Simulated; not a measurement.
# NaCuO2: the cost of one run

Program: an electronic-structure code. PAW datasets, plane waves. The values are computed, spin-unpolarised, and not measurements.

## 1. Starting point

The unstrained cell was relaxed with r2SCAN; in each strained cell the atoms were relaxed again with r2SCAN. Names of k-points are those of the unstrained zone, where strain can split equivalent points. First state: no strain.

Space group C2/m (No. 12), monoclinic; a = 6.390 Å, b = 2.729 Å, c = 6.076 Å, β = 120.8° in the conventional setting, 11.38 Å³ an atom. Near Na stand 6 O at 2.35–2.38 Å; near Cu stand 4 O at 1.83 Å; near O stand 2 Cu at 1.83 Å and 3 Na at 2.35–2.38 Å.

Coordinates:

```cif
data_structure
_symmetry_space_group_name_H-M 'C2/m'
_symmetry_Int_Tables_number 12
_cell_length_a 6.3898
_cell_length_b 2.7292
_cell_length_c 6.0765
_cell_angle_alpha 90.000
_cell_angle_beta 120.774
_cell_angle_gamma 90.000
_cell_volume 91.05
loop_
_atom_site_label
_atom_site_type_symbol
_atom_site_symmetry_multiplicity
_atom_site_Wyckoff_symbol
_atom_site_fract_x
_atom_site_fract_y
_atom_site_fract_z
_atom_site_occupancy
Na1 Na 2 c 0.00000 0.00000 0.50000 1
Cu1 Cu 2 a 0.00000 0.00000 0.00000 1
O1 O 4 i 0.06811 0.50000 0.22707 1
```

## 2. No strain: PBE

File input.yaml:

```yaml
crystal:
  lattice:
    - [3.1948694545, -1.3646002887, -0.0070164366]
    - [3.1948694545, 1.3646002887, -0.0070164366]
    - [-3.0975833839, 0.0, 5.2276580943]
  atoms:
    - { symbol: Na, position: [0.0, 0.0, 0.5] }
    - { symbol: Cu, position: [0.0, 0.0, 0.0] }
    - { symbol: O, position: [0.5681136665, 0.5681136665, 0.2270693474] }
    - { symbol: O, position: [0.4318863335, 0.4318863335, 0.7729306526] }
kpoints:
  mp_grid: { grid: [10, 10, 6] }
  band_path:
    path:
      - [0.0, 0.0, 0.0]
      - [-0.3117822098, 0.3117822098, 0.0]
      - [-0.6882177902, -0.3117822098, 0.0]
      - [-0.5, -0.5, 0.0]
      - [-0.5, -0.5, 0.5]
      - [-0.7214587972, -0.2785412028, 0.5]
      - [-0.2785412028, 0.2785412028, 0.5]
      - [0.0, 0.0, 0.5]
      - [-0.5, 0.0, 0.5]
      - [-0.1671247217, 0.1671247217, 0.5]
      - [-0.138021, 0.138021, -0.5]
    npoints: 1
hamiltonian:
  xc: pbe
scf:
  occupations: { method: fermi_dirac, width: 0.02 }
  n_extra_bands: 5
output:
  forces: true
  stress: true
  eigenvalues: true
```

Command:

```console
$ dft run input.yaml --threads 4 --pin off --max-ram 4608MiB --backend cpu --events-out ev --progress --plain --runs-dir out
```

**Question.** How long does this run take on 4 threads of Arm Neoverse V2, shared host, and how much memory does it need?

About 3 s, with a peak of 0.45 GiB.
